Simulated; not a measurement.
# Structures of Al3As2: which is lowest?

Plane-wave DFT with scalar-relativistic PAW potentials, cutoff 420 eV, Γ-centred meshes chosen by cell and gap, Gaussian smearing with energies taken to zero width. Every cell was relaxed (cell and atoms) in a run of its own, within the symmetry of its start. Functional: PBE.

Relaxed structures (starts from databases or built by putting these elements on another compound's sites):
A. Pn-3m, 10 atoms in the computed cell, a = 6.134 Å; sites (symmetry × multiplicity) Al -42.m × 6, As .-3m × 4; start: built
B. R-3m, 5 atoms in the computed cell, a = 3.766 Å, c = 23.557 Å; sites (symmetry × multiplicity) Al -3m × 3 + 3m × 6, As 3m × 6; start: built
C. P-3m1, 5 atoms in the computed cell, a = 3.738 Å, c = 8.074 Å; sites (symmetry × multiplicity) Al -3m. × 1 + 3m. × 2, As 3m. × 2; start: built

Rank them by energy. Could pressure change the order?

```tsv
structure	group	E − E(lowest) (meV/atom)	V (Å³/atom)	gap on mesh (eV)
B	R-3m	0.0	19.29	0.00
C	P-3m1	74	19.54	0.00
A	Pn-3m	210	23.08	0.00
```

B is lowest, 74 meV/atom under C. The lowest is also the densest of these, so pressure wouldn't bring one of the others in at first order. Other structures may lie lower than all of these, and vibrations aren't counted.

Run times: 3 timed runs behind this (PBE cell relaxation; inputs of 5 to 10 atoms) took 24 s to 2.1 min of wall time each, on one thread of Intel Xeon 6975P-C (Granite Rapids). Launch command: `dft run input.yaml --threads 1 --pin off --max-ram 2560MiB --backend cpu --events-out ev --progress --plain --runs-dir out`. The hosts were shared, so the times are rough. The program was a development build.
